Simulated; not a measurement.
# Bands, cutoff and cost in G0W0 for SnO (puckered monolayer (GeS type))

Aim: see how the G0W0 gap of SnO (puckered monolayer (GeS type)) on PBE moves with empty bands and screening cutoff, and what each rung costs.

Method: G0W0 on PBE, plane waves, PAW; PAW set soft_1.

## Step 1: Set-up

The cell holds 4 atoms: 2 Sn and 2 O. Cell: a = 4.051 Å, b = 3.649 Å, c = 27.900 Å, α = 90.0°, β = 90.0°, γ = 90.0°. Vacuum lies along c.

The structure was relaxed with PBE. The runs that relaxed it are not among those shown. The Coulomb interaction is cut off across the vacuum.

## Step 2: 131 empty bands, screening to 27 eV

G0W0 replaces the xc potential by the self-energy, built once from these orbitals. Only a window of levels is corrected, while the sums run over the empty bands that the input names. This step takes PAW set soft_1 files.

input.yaml

```yaml
crystal:
  lattice:
    - [4.0514457101, 0.0, 0.0]
    - [0.0, 3.6485742088, 0.0]
    - [0.0, 0.0, 27.9]
  atoms:
    - { symbol: Sn, position: [0.2999864356, 0.0, 0.5419295849] }
    - { symbol: O, position: [0.3000135644, 0.5, 0.4962318703] }
    - { symbol: Sn, position: [0.7999864356, 0.5, 0.4580704151] }
    - { symbol: O, position: [-0.1999864356, 0.0, 0.5037681297] }
  periodic: [true, true, false]
kpoints:
  mp_grid: { grid: [4, 4, 1] }
hamiltonian:
  xc: pbe
  pseudopotentials: { kind: paw, paw: { folder: soft_1 } }
scf:
  occupations: { method: fixed }
gw:
  n_empty_bands: 131
  ecut_chi: 27.0
  qp_bands: [v2, c2]
  qp_kpoints: band_edges
  screening: { model: contour_deformation }
```

Launch:

```sh
> dft run input.yaml --threads 4 --pin off --max-ram 17510MiB --backend cpu --events-out ev --progress --plain --runs-dir out
```

Numbers of over 12 decimals in the logs are rounded to 6 here.

What it wrote:

```text
Engine: dft, x86_64-unknown-linux-gnu
Pseudopotentials: kind: paw
Pseudopotential: Sn, paw, valence charge 14, recommended cutoff 420 eV (normal), soft_1/Sn.paw
Pseudopotential: O, paw, valence charge 6, recommended cutoff 420 eV (normal), soft_1/O.paw
Functional definition: PBE
  parameter kappa = 0.804
  parameter beta = 0.066725
  exchange = pbe_x(kappa = kappa, mu = beta*pi^2/3)
  correlation = pbe_c(beta = beta)
Crystal: 4 atoms, lattice volume = 412.418 Å³
Basis set: ecut = 420 eV, 7997 PW (Γ)
Bands: 24, of which v1, the nominal top of the filled ones, is band 20 counted from 1 (19 counted from 0)
Symmetry: 4 space group operations
Space group: Pmn21 (ITA 31), of the structure as read, at distance tolerance 7.4e-5 Å
k-points: 9 of 16 (time reversal used)
Non-local potential: Sn, projectors of the file, l = 0: 2, l = 1: 2, l = 2: 2, l = 3: 1
Non-local potential: O, projectors of the file, l = 0: 2, l = 1: 2, l = 2: 1
PAW form: soft (Blöchl's): semilocal exchange-correlation on the pseudo side does not see the compensation charge
PAW one-centre angular grid: Sn, 590 points (default); XC on 64 Gauss nodes
PAW one-centre angular grid: O, 110 points (default); XC on 64 Gauss nodes
Initial density: superposition of atomic densities (neutral atoms: chi_scale 0, normalization atom)
Initial wavefunctions: pseudopotential atomic-orbital guess
Functional: x = pbe(κ = 0.804, μ = 0.219515), c = pbe(β = 0.066725)
SCF iter   1: F=—  HF=-13187.500988 eV  |F-HF|=—  |Δ(HF+E_count)|=         —  Δρ=5.82e-2  dr2=1.67e1  ethr=3.10e-3  ⟨swp⟩=6.2  Hψ=1005  notcnv=0  defer=16
preconditioner: auto → Resta (q_TF=auto, 1.849 Å⁻¹)  ε∞=1.4  [insulator: Δε(μ)=3.683 eV  Ē_g=18.132 eV  n_scr=44 (ndim 8)  ℏωp=11.6 eV  f_vac=0.755  ε∞_Penn≈1.4  vacuum switching on, ρ_ref=2.4e-2 e/Å³]
SCF iter   2: F=—  HF=-13185.708554 eV  |F-HF|=—  |Δ(HF+E_count)|=    1.79e0  Δρ=5.62e-2  dr2=1.20e1  ethr=3.10e-3  ⟨swp⟩=5.9  Hψ=764  notcnv=0  defer=15
SCF iter   3: F=—  HF=-13183.501482 eV  |F-HF|=—  |Δ(HF+E_count)|=    2.21e0  Δρ=9.16e-3  dr2=3.89e-1  ethr=3.10e-3  ⟨swp⟩=4.9  Hψ=640  notcnv=0  defer=17
SCF iter   4: F=—  HF=-13183.462318 eV  |F-HF|=—  |Δ(HF+E_count)|=   3.92e-2  Δρ=4.17e-3  dr2=1.21e-1  ethr=9.73e-4  ⟨swp⟩=3.3  Hψ=417  notcnv=0  defer=17
SCF iter   5: F=—  HF=-13183.443102 eV  |F-HF|=—  |Δ(HF+E_count)|=   1.92e-2  Δρ=1.56e-3  dr2=1.94e-2  ethr=3.03e-4  ⟨swp⟩=2.4  Hψ=313  notcnv=0  defer=18
SCF iter   6: F=—  HF=-13183.439096 eV  |F-HF|=—  |Δ(HF+E_count)|=   4.01e-3  Δρ=3.35e-4  dr2=7.90e-4  ethr=4.85e-5  ⟨swp⟩=3.8  Hψ=458  notcnv=0  defer=18
SCF iter   7: F=—  HF=-13183.439002 eV  |F-HF|=—  |Δ(HF+E_count)|=   9.38e-5  Δρ=2.28e-4  dr2=4.47e-4  ethr=1.97e-6  ⟨swp⟩=2.9  Hψ=447  notcnv=0  defer=18
SCF iter   8: F=—  HF=-13183.438907 eV  |F-HF|=—  |Δ(HF+E_count)|=   9.49e-5  Δρ=4.56e-5  dr2=1.62e-5  ethr=1.12e-6  ⟨swp⟩=2.1  Hψ=283  notcnv=0  defer=18
SCF iter   9: F=—  HF=-13183.438905 eV  |F-HF|=—  |Δ(HF+E_count)|=   2.16e-6  Δρ=6.19e-6  dr2=1.73e-7  ethr=4.04e-8  ⟨swp⟩=3.7  Hψ=481  notcnv=0  defer=18
SCF iter  10: F=-13183.438905 eV  HF=-13183.438905 eV  |F-HF|=1.06e-9  |Δ(HF+E_count)|=   9.18e-8  Δρ=6.71e-7  dr2=2.69e-9  ethr=2.50e-10  ⟨swp⟩=11.7  Hψ=1052  notcnv=0
SCF 1 converged in 10 iterations: F = -13183.438905 eV  dr2 = 2.69e-9
  greatest PAW one-centre occupation: 0.993 electrons in one spin orbital (limit 2), on the Sn atom at site 0 (counted from 0), in its partial waves of l = 2
NSCF: frozen V_eff on 9 k-points
G₀W₀ screening: q 1/9
[... further progress lines ...]
SCF converged after 10 iterations
Free energy (F): -13183.438905 eV
Harris-Foulkes:  -13183.438905 eV  (|F-HF|=1.06e-9)
Internal energy: -13183.438905 eV  (E = F + TS)
E sigma→0 (E₀):  -13183.438905 eV
Fermi energy:    -5.295573 eV
--- Per-component energies (eV) ---
  E_band       = -740.172628
  E_kinetic    = 670.058622
  E_local      = -59022.890063  (includes V_loc(G=0)·N_el)
  E_nonlocal   = 394.889470
  E_hartree    = 29145.227620
  E_xc         = -393.823184
  E_vxc        = -341.378534  (∫ρ·V_xc dr)
  E_paw        = -9062.869661  (= ΣΔE_a)
  E_vpaw       = -731.302723  (= ΣTr[D̂ρ^β])
  E_aug_tail   = 0.002077  (compensation charges beyond the density's cutoff)
  E_ewald      = 25085.966214
  E_smearing   = -0.000000  (= −TS)
  E_closure    = 0.000000  (closes the sum)
  Σ components = -13183.438905   (vs F -13183.438905, Δ=0.00e0)
--- Band table (eV; the first three rows and the last of 9) ---
  k-point 0: bands = [... 16 lower, -7.4590, -7.0924, -7.0309, -5.4202, -2.2666, -2.1763, -0.3100, -0.1447]
  k-point 1: bands = [... 16 lower, -8.0080, -7.5782, -6.9280, -5.2956, -1.3582, -1.1428 (-1.1428°), -0.8825, -0.0114]
  k-point 2: bands = [... 16 lower, -8.7840, -8.7840, -5.7541, -5.7541, -2.2821, -2.2821, 0.5501, 0.5501]
  k-point 8: bands = [... 16 lower, -6.5517, -6.5517, -5.9472, -5.9472, -2.3564, -2.3564, -0.0732, -0.0732]
  ° read free of the cell's end (the report's vacuum.weakly_bound_levels)
--- G₀W₀: contour deformation, 5 samples at zero and on the imaginary axis and 1 off it, 16 q-points, 131 empty bands' worth ---
  eigenvalues of the whole cell's RPA ε∞ on this k-mesh (on a slab, of 1 + 4πα/V) = 1.1636, 1.7839, 1.8454; static W/v taken at q = 0 is 0.686396
  bands read: the sum over 151 bands ends inside a degenerate multiplet in 5 slots, whose members it reads at an even weight; the widest, k=2: bands 151 to 152 (counted from 1) at 1/2 each
  gw.qp_kpoints: band_edges: 9 of 9 stored k-points solved, in 1 pass; an edge of the gap read off the rows below is read off those points alone
    ik  band        ε_KS         Σx   Σc(E_QP)       V_xc       Z   E_QP_lin       E_QP  E_QP is
     0    19     -7.0309   -25.5715     4.4507   -20.4417  0.7398    -7.7219    -7.7099  root
     0    20     -5.4202   -18.9444     2.4254   -15.7832  0.7713    -6.1675    -6.1559  root
     0    21     -2.2666    -6.9610    -2.4988   -10.4758  0.8270    -1.2329    -1.2508  root
     0    22     -2.1763    -7.1737    -2.8695   -11.3298  0.8213    -0.8579    -0.8896  root
     1    19     -6.9280   -20.0569     3.1388   -16.1268  0.7510    -7.7383    -7.7192  root
     1    20     -5.2956   -19.1125     2.3182   -16.1203  0.7746    -5.9785    -5.9695  root
     1    21     -1.3582    -6.9704    -2.6480   -10.7755  0.8068    -0.1692    -0.2011  root
     1    22     -1.1428    -7.8101    -2.6013   -11.6167  0.8099     0.0970     0.0625  root
     2    19     -5.7541   -18.6181     2.2467   -15.7062  0.7744    -6.4286    -6.4193  root
     2    20     -5.7541   -18.6181     2.2467   -15.7062  0.7744    -6.4286    -6.4193  root
     2    21     -2.2821    -7.9430    -2.3489   -11.2932  0.8002    -1.2614    -1.2809  root
     2    22     -2.2821    -7.9430    -2.3489   -11.2932  0.8002    -1.2614    -1.2809  root
     3    19     -6.7595   -21.3344     3.4192   -17.1413  0.7504    -7.5501    -7.5335  root
     3    20     -5.4910   -19.0339     2.4114   -15.9119  0.7710    -6.2124    -6.2016  root
     3    21     -1.6528    -7.9263    -2.7790   -11.8755  0.8039    -0.4541    -0.4826  root
     3    22     -1.4861    -7.1927    -2.6143   -10.9169  0.8144    -0.3505    -0.3762  root
     4    19     -6.6807   -25.0647     4.1297   -20.2510  0.7464    -7.3762    -7.3647  root
     4    20     -5.4243   -19.0570     2.2829   -16.1239  0.7742    -6.0831    -6.0745  root
     4    21     -1.8157    -6.5421    -2.8064   -10.4647  0.8084    -0.6734    -0.6994  root
     4    22     -0.6668    -6.7728    -2.6020   -10.4440  0.8067     0.4344     0.4024  root
     5    19     -5.8970   -18.1689     2.1162   -15.4046  0.7748    -6.5541    -6.5451  root
     5    20     -5.8970   -18.1689     2.1162   -15.4046  0.7748    -6.5541    -6.5451  root
     5    21     -2.2365    -7.8296    -2.4878   -11.3793  0.8013    -1.1525    -1.1748  root
     5    22     -2.2365    -7.8296    -2.4878   -11.3793  0.8013    -1.1525    -1.1748  root
[...]
7    19     -5.9579   -18.8042     2.3754   -15.7472  0.7699    -6.6498    -6.6394  root
     7    20     -5.9579   -18.8042     2.3754   -15.7472  0.7699    -6.6498    -6.6394  root
     7    21     -1.9846    -6.9978    -2.6247   -10.6420  0.8066    -0.9443    -0.9652  root
     7    22     -1.9846    -6.9978    -2.6247   -10.6420  0.8066    -0.9443    -0.9652  root
     8    19     -5.9472   -18.4815     2.1497   -15.7160  0.7747    -6.5711    -6.5630  root
     8    20     -5.9472   -18.4815     2.1497   -15.7160  0.7747    -6.5711    -6.5630  root
     8    21     -2.3564    -7.4258    -2.7055   -11.2817  0.8058    -1.1801    -1.2060  root
     8    22     -2.3564    -7.4258    -2.7055   -11.2817  0.8058    -1.1801    -1.2060  root
```

Run time: 21 s. Hardware: 4 threads of Intel Xeon Platinum 8488C (Sapphire Rapids), shared host; peak memory 1.5 GiB.

In the SCF lines HF is the Harris–Foulkes energy and dr2 the Hartree energy of the density residual, in eV; the loop may stop once dr2 is under the threshold and the program's other checks hold. Hψ counts applications of the Hamiltonian.

This step gave:

- bands summed: 151
- plane waves in the screening matrix: 143
- q-points in the mesh: 16
- G0W0 gap on the mesh: 4.689 eV
- k of the valence top: 0, 0.25, 0
- k of the conduction bottom: 0, -0.5, 0
- starting gap on the mesh: 2.939 eV
- Z at the valence top: 0.7746
- Z at the conduction bottom: 0.8002
- least direct G0W0 gap on the computed points: 4.905 eV

The gap on the mesh goes from 2.94 eV to 4.69 eV, a correction of +1.75 eV, though a band edge has moved to another state.

## Step 3: 371 empty bands, screening to 54 eV

Another rung: the empty bands reach about as high as the screening cutoff, so the two stay in balance.

input.yaml: that of step 2 with these lines changed.

```diff
@@ -19,4 +19,4 @@
 gw:
-  n_empty_bands: 131
-  ecut_chi: 27.0
+  n_empty_bands: 371
+  ecut_chi: 54.0
   qp_bands: [v2, c2]
```

What it wrote:

```text
[...]
Crystal: 4 atoms, lattice volume = 412.418 Å³
Basis set: ecut = 420 eV, 7997 PW (Γ)
Bands: 24, of which v1, the nominal top of the filled ones, is band 20 counted from 1 (19 counted from 0)
Symmetry: 4 space group operations
[...]
k-points: 9 of 16 (time reversal used)
[...]
SCF iter   1: F=—  HF=-13187.500988 eV  |F-HF|=—  |Δ(HF+E_count)|=         —  Δρ=5.82e-2  dr2=1.67e1  ethr=3.10e-3  ⟨swp⟩=6.2  Hψ=1005  notcnv=0  defer=16
[...]
SCF iter  10: F=-13183.438905 eV  HF=-13183.438905 eV  |F-HF|=1.06e-9  |Δ(HF+E_count)|=   9.18e-8  Δρ=6.71e-7  dr2=2.69e-9  ethr=2.50e-10  ⟨swp⟩=11.7  Hψ=1052  notcnv=0
SCF 1 converged in 10 iterations: F = -13183.438905 eV  dr2 = 2.69e-9
[...]
NSCF: frozen V_eff on 9 k-points
G₀W₀ screening: q 1/9
[... further progress lines ...]
SCF converged after 10 iterations
Free energy (F): -13183.438905 eV
[...]
Internal energy: -13183.438905 eV  (E = F + TS)
E sigma→0 (E₀):  -13183.438905 eV
Fermi energy:    -5.295573 eV
[...]
--- Band table (eV; the first three rows and the last of 9) ---
  k-point 0: bands = [... 16 lower, -7.4590, -7.0924, -7.0309, -5.4202, -2.2666, -2.1763, -0.3100, -0.1447]
  k-point 1: bands = [... 16 lower, -8.0080, -7.5782, -6.9280, -5.2956, -1.3582, -1.1428 (-1.1428°), -0.8825, -0.0114]
  k-point 2: bands = [... 16 lower, -8.7840, -8.7840, -5.7541, -5.7541, -2.2821, -2.2821, 0.5501, 0.5501]
  k-point 8: bands = [... 16 lower, -6.5517, -6.5517, -5.9472, -5.9472, -2.3564, -2.3564, -0.0732, -0.0732]
  ° read free of the cell's end (the report's vacuum.weakly_bound_levels)
[...]
0    19     -7.0309   -25.5715     4.5989   -20.4417  0.7257    -7.5686    -7.5617  root
     0    20     -5.4202   -18.9444     2.3642   -15.7832  0.7613    -6.2306    -6.2171  root
     0    21     -2.2666    -6.9610    -2.6821   -10.4758  0.8255    -1.4226    -1.4340  root
     0    22     -2.1763    -7.1737    -3.1318   -11.3298  0.8201    -1.1332    -1.1520  root
     1    19     -6.9280   -20.0569     3.0808   -16.1268  0.7427    -7.7992    -7.7773  root
     1    20     -5.2956   -19.1125     2.2249   -16.1203  0.7643    -6.0745    -6.0628  root
     1    21     -1.3582    -6.9704    -2.8249   -10.7755  0.8040    -0.3564    -0.3780  root
     1    22     -1.1428    -7.8101    -2.7553   -11.6167  0.8059    -0.0665    -0.0915  root
[...]
8    19     -5.9472   -18.4815     1.9017   -15.7160  0.7671    -6.8274    -6.8109  root
     8    20     -5.9472   -18.4815     1.9017   -15.7160  0.7671    -6.8274    -6.8109  root
     8    21     -2.3564    -7.4258    -2.9032   -11.2817  0.8040    -1.3869    -1.4038  root
     8    22     -2.3564    -7.4258    -2.9032   -11.2817  0.8040    -1.3869    -1.4038  root
```

Wall time 87 s (4 threads); peak memory 3.6 GiB; 5.6 min of CPU time.

Numbers from this step:

```yaml
bands_summed: 391
plane_waves_in_the_screening_matrix: 369
q_points_in_the_mesh: 16
g0w0_gap_on_the_mesh: 4.629 eV
k_of_the_valence_top: 0, 0.25, 0
k_of_the_conduction_bottom: 0, 0, 0
starting_gap_on_the_mesh: 2.939 eV
z_at_the_valence_top: 0.7643
z_at_the_conduction_bottom: 0.8255
least_direct_g0w0_gap_on_the_computed_points: 4.783 eV
```

Against the run with 4×4×1 mesh, 131 empty bands, screening to 27 eV, PAW set soft_1 files, the gap moves by −0.06 eV.

## Step 4: 799 empty bands, screening to 90 eV

input.yaml: that of step 3 with these lines changed.

```diff
@@ -18,5 +18,6 @@
   occupations: { method: fixed }
+  convergence: { dr2_threshold: 1.0e-10 }
 gw:
-  n_empty_bands: 371
-  ecut_chi: 54.0
+  n_empty_bands: 799
+  ecut_chi: 90.0
   qp_bands: [v2, c2]
```

What it wrote:

```text
[...]
Crystal: 4 atoms, lattice volume = 412.418 Å³
Basis set: ecut = 420 eV, 7997 PW (Γ)
Bands: 24, of which v1, the nominal top of the filled ones, is band 20 counted from 1 (19 counted from 0)
Symmetry: 4 space group operations
[...]
k-points: 9 of 16 (time reversal used)
[...]
1    22     -1.1427    -7.8100    -2.9059   -11.6166  0.8040    -0.2248    -0.2422  root
[...]
8    19     -5.9471   -18.4816     1.6964   -15.7160  0.7648    -7.0422    -7.0162  root
     8    20     -5.9471   -18.4816     1.6964   -15.7160  0.7648    -7.0422    -7.0162  root
     8    21     -2.3563    -7.4258    -3.0225   -11.2816  0.8025    -1.5106    -1.5230  root
     8    22     -2.3563    -7.4258    -3.0225   -11.2816  0.8025    -1.5106    -1.5230  root
[key lines of the parts left out:]
SCF converged after 12 iterations
Free energy (F): -13183.438905 eV
Fermi energy:    -5.295544 eV
```

Wall time 7.4 min (4 threads); peak memory 9.7 GiB.

This step gave:

- bands summed: 819
- plane waves in the screening matrix: 785
- G0W0 gap on the mesh: 4.698 eV
- k of the valence top: 0, 0.25, 0
- k of the conduction bottom: 0, 0, 0
- starting gap on the mesh: 2.939 eV
- least direct G0W0 gap on the computed points: 4.836 eV

Against the run with 4×4×1 mesh, 371 empty bands, screening to 54 eV, PAW set soft_1 files, the gap moves by +0.07 eV.

## Step 5: Changing the k mesh: 2×4×1 mesh, 371 empty bands, screening to 54 eV, PAW set soft_1 files

Only the mesh changes. It samples the long-range screening, which converges on its own terms. Bands and cutoff differ from the step before, so it is read against an earlier run that matches them.

input.yaml: that of step 4 with these lines changed.

```diff
@@ -12,3 +12,3 @@
 kpoints:
-  mp_grid: { grid: [4, 4, 1] }
+  mp_grid: { grid: [2, 4, 1] }
 hamiltonian:
@@ -18,6 +18,5 @@
   occupations: { method: fixed }
-  convergence: { dr2_threshold: 1.0e-10 }
 gw:
-  n_empty_bands: 799
-  ecut_chi: 90.0
+  n_empty_bands: 371
+  ecut_chi: 54.0
   qp_bands: [v2, c2]
```

What it wrote:

```text
[...]
Crystal: 4 atoms, lattice volume = 412.418 Å³
Basis set: ecut = 420 eV, 7997 PW (Γ)
Bands: 24, of which v1, the nominal top of the filled ones, is band 20 counted from 1 (19 counted from 0)
Symmetry: 4 space group operations
[...]
k-points: 6 of 8
[...]
1    22     -1.1284    -7.8094    -2.8007   -11.5904  0.7985    -0.1234    -0.1481  root
[...]
5    19     -5.9250   -18.6367     2.0892   -15.7171  0.7606    -6.7719    -6.7553  root
     5    20     -5.9250   -18.6367     2.0892   -15.7171  0.7606    -6.7719    -6.7553  root
     5    21     -2.3378    -7.4045    -2.9839   -11.2776  0.7974    -1.4326    -1.4486  root
     5    22     -2.3378    -7.4045    -2.9839   -11.2776  0.7974    -1.4326    -1.4486  root
[key lines of the parts left out:]
SCF converged after 10 iterations
Free energy (F): -13183.411209 eV
Fermi energy:    -5.283977 eV
```

It took 40 s on 4 threads; peak memory 3.7 GiB; 2.6 min of CPU time.

Numbers from this step:

```yaml
bands_summed: 391
plane_waves_in_the_screening_matrix: 369
g0w0_gap_on_the_mesh: 4.431 eV
k_of_the_valence_top: 0, 0.25, 0
k_of_the_conduction_bottom: 0, 0, 0
starting_gap_on_the_mesh: 2.946 eV
least_direct_g0w0_gap_on_the_computed_points: 4.574 eV
```

Against the run with 4×4×1 mesh, 371 empty bands, screening to 54 eV, PAW set soft_1 files, the gap moves by −0.20 eV.

(Continued in part 2 of 2.)

[Paths, hosts, dates, memory and timing lines, banners, echoed tables and standing remarks are left out of the program output.]

[Logs are printed without paths, hosts, clocks, repeated set-up lines and the standing remarks that a program may print on its own settings, such as how far it seeks lower states.]

[Runs of the session that timed out or met a known fault of the program may be left out.]

[Cells called generated may have been cut or substituted from an entry of the Crystallography Open Database or the Materials Project.]

[Hosts, paths, dates, database ids (printed as entryN), source tags and the programs' standing remarks are cut or masked in the printed files.]
